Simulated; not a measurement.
# HfGe (P1) in the unnamed code: convergence with n extra bands

Aim: find how far n extra bands must go before the results for HfGe settle, at PBE+U. This setting moves, with any that are tied to it; all else stays.

All numbers are computed with the unnamed code; they aren't measurements. Logs are shortened: lines on timing, memory, paths and dates and some standing lists are left out, and cuts for length are marked.

### Step 1. The cell of the first run

The typed cell holds 2 atoms: a = 3.596 Å, b = 3.596 Å, c = 3.596 Å, α = 90.00°, β = 90.00°, γ = 90.00°.

The cell was built by a generator and needn't be a form met in nature.

The cell isn't the ideal one: atoms moved at random, drawn with an rms of 0.05 Å.

### Step 2. With n extra bands 1

Input file input.yaml:

```yaml
crystal:
  lattice:
    - [3.59576931, 0.0, 0.0]
    - [0.0, 3.59576931, 0.0]
    - [0.0, 0.0, 3.59576931]
  atoms:
    - { symbol: Hf, position: [-0.00335, 0.003523, 0.014238] }
    - { symbol: Ge, position: [0.495466, 0.504259, 0.496879] }
hamiltonian:
  xc: pbe
  pseudopotentials: { kind: paw, source: jth }
  hubbard: { sites: [{ species: Hf, l: d, u_eff: 3.5 }] }
kpoints:
  mp_grid: { grid: [5, 5, 5] }
scf:
  occupations: { method: gaussian, width: 0.05 }
  n_extra_bands: 1
output:
  forces: true
  stress: true
  eigenvalues: true
```

Potentials or basis: JTH PAW.

Command:

```sh
$ dft run input.yaml --threads 2 --pin off --max-ram 5632MiB --backend cpu --events-out ev --progress --plain --runs-dir out
```

Log:

```text
Warning: the checks of this Hf dataset prove no rule for summing its radial tables, as where they were carried onto another mesh than they were made on, and Gregory's rule is taken, under which a leading mesh point left out moves its sums only by what lay on the interval it spanned. That does not make them correct, and they differ from Quantum ESPRESSO's on this file; a re-export a fraction of a mesh step off can move them. hamiltonian.pseudopotentials.radial_quadrature: simpson_from_first_knot sums it by `pw.x`'s rule; on a PAW file no value gives `pw.x`'s numbers. What more to know: hamiltonian.pseudopotentials.radial_quadrature, in the input reference
Warning: the checks of this Ge dataset prove no rule for summing its radial tables, as where they were carried onto another mesh than they were made on, and Gregory's rule is taken, under which a leading mesh point left out moves its sums only by what lay on the interval it spanned. That does not make them correct, and they differ from Quantum ESPRESSO's on this file; a re-export a fraction of a mesh step off can move them. hamiltonian.pseudopotentials.radial_quadrature: simpson_from_first_knot sums it by `pw.x`'s rule; on a PAW file no value gives `pw.x`'s numbers. What more to know: hamiltonian.pseudopotentials.radial_quadrature, in the input reference
Warning: RAYON_NUM_THREADS=2 ignored (pool sized by the plan → 2); use --threads N
Hf: projections on atomic orbitals take those of the free atom [Kr 4d10 4f14] 5s2 5p6 5d2 6s2 6p0, of charge +0.00 (hamiltonian.pseudopotentials.projection_atoms); the dataset's partial waves leave at most 2.3e-6 of an orbital's norm unspanned inside its sphere
Ge: projections on atomic orbitals take those of the free atom [Ar] 3d10 4s2 4p2, of charge +0.00 (hamiltonian.pseudopotentials.projection_atoms); the dataset's partial waves leave at most 4.1e-8 of an orbital's norm unspanned inside its sphere
scf.n_extra_bands = 1 over 13 filled bands (N_el = 26.0): the run solves 14 bands
Engine: dft, aarch64-unknown-linux-gnu
Pseudopotentials: kind: paw
Pseudopotential: Hf, paw, valence charge 12, recommended cutoff 1230 eV (normal), Hf.paw
Pseudopotential: Ge, paw, valence charge 14, recommended cutoff 1080 eV (normal), Ge.paw
Functional definition: PBE
  parameter kappa = 0.804
  parameter beta = 0.06672455060314922
  exchange = pbe_x(kappa = kappa, mu = beta*pi^2/3)
  correlation = pbe_c(beta = beta)
Crystal: 2 atoms, lattice volume = 46.492 Å³
Basis set: ecut = 1230 eV, 4553 PW (Γ), exchange–correlation on 90×90×90 points (8 copies of the dense FFT grid, shifted against one another)
Bands: 14, of which v1, the nominal top of the filled ones, is band 13 counted from 1 (12 counted from 0)
Symmetry: 1 space group operations
Space group: P1 (ITA 1), of the structure as read, at distance tolerance 3.6e-5 Å
k-points: 63 of 125 (time reversal used)
Non-local potential: Hf, projectors of the file, l = 0: 2, l = 1: 2, l = 2: 2
Non-local potential: Ge, projectors of the file, l = 0: 2, l = 1: 2, l = 2: 2
PAW form: soft (Blöchl's): semilocal exchange-correlation on the pseudo side does not see the compensation charge
PAW one-centre angular grid: Hf, 590 points (default); XC on 96 Gauss nodes
PAW one-centre angular grid: Ge, 590 points (default); XC on 64 Gauss nodes
Initial density: superposition of atomic densities (chi_scale 0.1, normalization cell, long waves kept (reshape's long-wave potential 0.00 eV rms))
Initial wavefunctions: pseudopotential atomic-orbital guess
Functional: x = pbe(κ = 0.804, μ = 0.2195149727645171), c = pbe(β = 0.06672455060314922)
iter 1 solved again at ethr=2.13e-3 eV; its pass at ethr=3.10e-3 eV (dr2=5.54e-1 eV) is discarded
SCF iter   1: F=—  HF=-13762.318655 eV  |F-HF|=—  |Δ(HF+E_count)|=         —  Δρ=3.26e-2  dr2=5.54e-1  ethr=2.13e-3  ⟨swp⟩=1.3  Hψ=7056  notcnv=0
preconditioner: auto → Kerker (q_TF=auto, 2.476 Å⁻¹)  [metal: Δε(μ)=0.011 eV  Ē_g=14.888 eV  σ=0.050 eV  W_gap=0.13  n_scr=18 (ndim 8)  ℏωp=23.1 eV  f_vac=0.000  D(μ)=5.44/eV (n_scr^D=80)]
SCF iter   2: F=—  HF=-13762.226800 eV  |F-HF|=—  |Δ(HF+E_count)|=   9.19e-2  Δρ=1.96e-2  dr2=2.03e-1  ethr=2.13e-3  ⟨swp⟩=3.1  Hψ=1492  notcnv=0
SCF iter   3: F=—  HF=-13762.209657 eV  |F-HF|=—  |Δ(HF+E_count)|=   1.71e-2  Δρ=8.01e-3  dr2=5.18e-2  ethr=7.81e-4  ⟨swp⟩=3.1  Hψ=1327  notcnv=0
SCF iter   4: F=—  HF=-13762.195180 eV  |F-HF|=—  |Δ(HF+E_count)|=   1.45e-2  Δρ=3.65e-3  dr2=1.05e-2  ethr=1.99e-4  ⟨swp⟩=2.8  Hψ=1727  notcnv=0
SCF iter   5: F=—  HF=-13762.195088 eV  |F-HF|=—  |Δ(HF+E_count)|=   9.14e-5  Δρ=1.28e-3  dr2=5.70e-4  ethr=4.03e-5  ⟨swp⟩=2.5  Hψ=1322  notcnv=0
SCF iter   6: F=—  HF=-13762.195950 eV  |F-HF|=—  |Δ(HF+E_count)|=   8.62e-4  Δρ=7.94e-4  dr2=2.47e-4  ethr=2.19e-6  ⟨swp⟩=2.6  Hψ=1519  notcnv=0
SCF iter   7: F=—  HF=-13762.196405 eV  |F-HF|=—  |Δ(HF+E_count)|=   4.55e-4  Δρ=4.18e-4  dr2=7.89e-5  ethr=9.51e-7  ⟨swp⟩=2.3  Hψ=1308  notcnv=0
SCF iter   8: F=—  HF=-13762.196535 eV  |F-HF|=—  |Δ(HF+E_count)|=   1.30e-4  Δρ=3.23e-4  dr2=4.32e-5  ethr=3.03e-7  ⟨swp⟩=2.5  Hψ=1444  notcnv=0
SCF iter   9: F=—  HF=-13762.196619 eV  |F-HF|=—  |Δ(HF+E_count)|=   8.34e-5  Δρ=2.77e-4  dr2=4.39e-5  ethr=1.66e-7  ⟨swp⟩=3.0  Hψ=1903  notcnv=0
SCF iter  10: F=—  HF=-13762.196665 eV  |F-HF|=—  |Δ(HF+E_count)|=   4.62e-5  Δρ=4.33e-5  dr2=8.93e-7  ethr=1.66e-7  ⟨swp⟩=2.3  Hψ=1166  notcnv=0
SCF iter  11: F=—  HF=-13762.196665 eV  |F-HF|=—  |Δ(HF+E_count)|=   3.13e-7  Δρ=2.10e-5  dr2=1.90e-7  ethr=3.44e-9  ⟨swp⟩=3.3  Hψ=1785  notcnv=0
SCF iter  12: F=-13762.196666 eV  HF=-13762.196666 eV  |F-HF|=3.38e-8  |Δ(HF+E_count)|=   5.59e-7  Δρ=4.72e-6  dr2=1.17e-8  ethr=3.85e-10  ⟨swp⟩=8.1  Hψ=5065  notcnv=0
SCF 1 converged in 12 iterations: F = -13762.196666 eV  dr2 = 1.17e-8
SCF converged after 12 iterations
Free energy (F): -13762.196666 eV
Harris-Foulkes:  -13762.196666 eV  (|F-HF|=3.38e-8)
Internal energy: -13762.189291 eV  (E = F + TS)
E sigma→0 (E₀):  -13762.192979 eV
Entropy (-TS):   -0.007375 eV (-3.687 meV/atom)
Fermi energy:    12.769381 eV
--- Per-component energies (eV) ---
  E_band       = -259.537709
  E_kinetic    = 314.191316
  E_local      = -1603.042668  (includes V_loc(G=0)·N_el)
  E_nonlocal   = -777.162045
  E_hartree    = 705.937009
  E_xc         = -305.319869
  E_vxc        = -181.752331  (∫ρ·V_xc dr)
  E_hubbard    = 3.205148  (on-site DFT+U / exact-exchange correction)
  E_vhub       = 1.931155  (the Hubbard potential's part of the band-sum identity)
  E_paw        = -9629.318827  (= ΣΔE_a)
  E_vpaw       = 574.419058  (= ΣTr[D̂ρ^β])
  E_aug_tail   = 0.000196  (compensation charges beyond the density's cutoff)
  E_ewald      = -2470.679550
  E_smearing   = -0.007375  (= −TS)
  E_closure    = 0.000000  (closes the sum)
  Σ components = -13762.196666   (vs F -13762.196666, Δ=0.00e0)
--- Forces (eV/Å), atoms counted from 1 ---
  atom   1  Hf    -0.00379682     0.00236135    -0.05390228
  atom   2  Ge     0.00379602    -0.00236074     0.05390556
  max |Σ_I F_I| component: 3.28e-6 eV/Å
--- Stress (GPa, compression-positive) ---
      -11.437061       0.000361      -0.008702
        0.000361     -11.435732       0.005403
       -0.008702       0.005403     -11.690897
  P = ⅓ Tr σ = -11.5212 GPa (-115.212 kbar)
--- Band table (eV; the first three rows and the last of 63) ---
  k-point 0: bands = ["-50.9351", "-19.3738", "-19.3737", "-19.3714", "-11.4147", "-11.4145", "-11.4114", "-11.4114", "-11.4113", "2.2094", "11.6781", "11.7079", "13.9528", "13.9530"]
  k-point 1: bands = ["-50.9333", "-19.4098", "-19.3705", "-19.3705", "-11.4143", "-11.4125", "-11.4125", "-11.4113", "-11.4089", "2.6817", "10.1320", "11.9064", "13.4044", "13.4046"]
  k-point 2: bands = ["-50.9287", "-19.4730", "-19.3655", "-19.3655", "-11.4144", "-11.4144", "-11.4140", "-11.4111", "-11.3996", "3.8504", "7.5428", "12.2837", "12.8163", "12.8165"]
  k-point 62: bands = ["-50.9289", "-19.4652", "-19.3984", "-19.3957", "-11.4179", "-11.4157", "-11.4141", "-11.4054", "-11.3962", "4.5024", "8.5491", "11.2021", "12.1909", "13.0338"]
Occupation matrices written to <dir>
```

occupation_matrices:

```text
# The occupation matrices of the corrected shells as a run of the unnamed code 0.0.0 ended. An entry of
# hamiltonian.hubbard.sites starts from them by `starting_ns: <path of this file>`, where that key's refused
# combinations let it.
# Free energy -13762.196666 eV.
# projection_atom_Hf: [Kr 4d10 4f14] 5s2 5p6 5d2 6s2 6p0
# projection_atom_Ge: [Ar] 3d10 4s2 4p2
format: dft-occupation-matrices/1
state: converged
spin: unpolarized
projectors: all-electron-ortho-atomic
projection_frame: null
lattice: # Å
  - [3.59576931, 0.0, 0.0]
  - [0.0, 3.59576931, 0.0]
  - [0.0, 0.0, 3.59576931]
atoms: # fractions of the lattice vectors
  - {symbol: Hf, position: [-0.00335, 0.003523, 0.014238]}
  - {symbol: Ge, position: [0.495466, 0.504259, 0.496879]}
sites: # a site counts the atoms from 0
  - {site: 0, l: d, shell: 5, starting_ns: [{spin: up, occupation_matrix: site0_d}]} # 2.560 electrons, filled orbitals 0
occupation_matrices: # on the real harmonics m = 0, +1, -1, ... of the Cartesian axes; of spinors up first
  site0_d:
    matrix:
      - [0.36293151966081927, 0.0001027216660294849, -6.383763233485285e-5, -1.681804885230686e-5, -8.625123784148248e-6]
      - [0.0001027216660294849, 0.1851824081031124, -4.87256863058647e-6, 0.00018533213062809097, 7.214066578893058e-5]
      - [-6.383763233485285e-5, -4.87256863058647e-6, 0.18519596457482362, 0.00011522388484832533, -0.0001161093254372836]
      - [-1.6818048852306858e-5, 0.000185332130628091, 0.00011522388484832533, 0.35806061539015804, -1.0036318704017753e-7]
      - [-8.625123784148248e-6, 7.214066578893058e-5, -0.0001161093254372836, -1.0036318704017753e-7, 0.18839597462616614]
```

Wall time 15 s (2 threads of Arm Neoverse V2, shared host); peak memory 0.62 GiB.

What came out:

```
Free energy            : -13762.1967 eV
Pressure               : -11.5 GPa
Largest force          : 0.054 eV/Å
Band gap on the k mesh : none (metal or under the smearing width)
```

### Step 3. With n extra bands 2

input.yaml: that of step 2 with these lines changed.

```diff
@@ -16,3 +16,3 @@
   occupations: { method: gaussian, width: 0.05 }
-  n_extra_bands: 1
+  n_extra_bands: 2
 output:
```

Potentials or basis: JTH PAW.

Command:

```sh
$ dft run input.yaml --threads 2 --pin off --max-ram 5632MiB --backend cpu --events-out ev --progress --plain --runs-dir out
```

It took 13 s on 2 threads of Arm Neoverse V2, shared host; peak memory 0.62 GiB.

What came out:

```
Free energy            : -13762.1967 eV
Pressure               : -11.5 GPa
Largest force          : 0.054 eV/Å
Band gap on the k mesh : none (metal or under the smearing width)
```

### Step 4. With n extra bands 4

input.yaml: that of step 3 with these lines changed.

```diff
@@ -16,3 +16,3 @@
   occupations: { method: gaussian, width: 0.05 }
-  n_extra_bands: 2
+  n_extra_bands: 4
 output:
```

Command:

```sh
$ dft run input.yaml --threads 2 --pin off --max-ram 5632MiB --backend cpu --events-out ev --progress --plain --runs-dir out
```

Run time: 14 s. Hardware: 2 threads of Arm Neoverse V2, shared host; peak memory 0.63 GiB.

What came out:

```yaml
Free_energy: -13762.1967 eV
Pressure: -11.5 GPa
Largest_force: 0.054 eV/Å
Band_gap_on_the_k_mesh: none (metal or under the smearing width)
```

### Step 5. With n extra bands 8

input.yaml: that of step 4 with these lines changed.

```diff
@@ -16,3 +16,3 @@
   occupations: { method: gaussian, width: 0.05 }
-  n_extra_bands: 4
+  n_extra_bands: 8
 output:
```

Command:

```sh
$ dft run input.yaml --threads 2 --pin off --max-ram 5632MiB --backend cpu --events-out ev --progress --plain --runs-dir out
```

Run time: 16 s. Hardware: 2 threads of Arm Neoverse V2, shared host; peak memory 0.65 GiB.

Results (log left out):

```yaml
Free_energy: -13762.1967 eV
Pressure: -11.5 GPa
Largest_force: 0.054 eV/Å
Band_gap_on_the_k_mesh: none (metal or under the smearing width)
```

### Step 6. With n extra bands 16

input.yaml: that of step 5 with these lines changed.

```diff
@@ -16,3 +16,3 @@
   occupations: { method: gaussian, width: 0.05 }
-  n_extra_bands: 8
+  n_extra_bands: 16
 output:
```

Potentials or basis: JTH PAW.

Command:

```sh
$ dft run input.yaml --threads 2 --pin off --max-ram 5632MiB --backend cpu --events-out ev --progress --plain --runs-dir out
```

Wall time 21 s (2 threads of Arm Neoverse V2, shared host); peak memory 0.73 GiB.

It converged, with:

| Property | Result |
| --- | --- |
| Free energy | -13762.1967 eV |
| Pressure | -11.5 GPa |
| Largest force | 0.054 eV/Å |
| Band gap on the k mesh | none (metal or under the smearing width) |

### Step 7. With n extra bands 32

input.yaml: that of step 6 with these lines changed.

```diff
@@ -16,3 +16,3 @@
   occupations: { method: gaussian, width: 0.05 }
-  n_extra_bands: 16
+  n_extra_bands: 32
 output:
```

Command:

```sh
$ dft run input.yaml --threads 2 --pin off --max-ram 5632MiB --backend cpu --events-out ev --progress --plain --runs-dir out
```

It took 30 s on 2 threads of Arm Neoverse V2, shared host; peak memory 0.9 GiB.

It converged, with:

| Property | Result |
| --- | --- |
| Free energy | -13762.1967 eV |
| Pressure | -11.5 GPa |
| Largest force | 0.054 eV/Å |
| Band gap on the k mesh | none (metal or under the smearing width) |

### Step 8. Summary

```tsv
n extra bands	energy less the tightest run, at zero smearing (meV/atom)	SCF cycles	CPU time (s)	peak memory (GiB)
1	0.00	12	29	0.62
2	0.00	12	26	0.62
4	0.00	12	28	0.63
8	0.00	12	32	0.65
16	0.00	12	41	0.73
32	0.00	12	59	0.9
```

Against the tightest run, the energy stays within 1 meV/atom from 1 on. The tightest run that finished is the yardstick and may itself not be fully converged.

Caveats: U without spin polarisation on a metal has little footing; the U is typed as a test and isn't derived for this compound.
